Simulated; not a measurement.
# Structure optimisation: calcium, dhcp

Computed with an electronic-structure code, DFT, RPBE, plane waves (420 eV) with PAW, scalar-relativistic. The PAW files were generated under PBE, with cores re-solved for the functional.

k-point mesh 9×9×3, Fermi-Dirac smearing 0.1 eV, no spin polarisation. Cell and atoms relax.

Starting structure:

```
Ca
1.0
     3.95159    0.00000    0.00000
    -1.97580    3.42218    0.00000
     0.00000    0.00000   12.90589
Ca
4
Direct
  0.00000 0.00000 0.00000
  0.00000 0.00000 0.50000
  0.33333 0.66667 0.25000
  0.66667 0.33333 0.75000
```

**Question.** What cell does the relaxation end in?

**Answer.** P6_3/mmc with a = 3.975 Å, c = 13.026 Å (c/a = 3.277); 44.57 Å³ per atom against 43.63 at the start (2.1 %).

**Question.** How much energy does the relaxation gain?

**Answer.** 1.1 meV per atom.

Run time: the RPBE relaxation behind this (4 atoms in its input) took 11 s of wall time on 2 threads of Intel Xeon Platinum 8175M (Skylake/Cascade Lake). The host was shared, so the time is rough. The program was a development build.
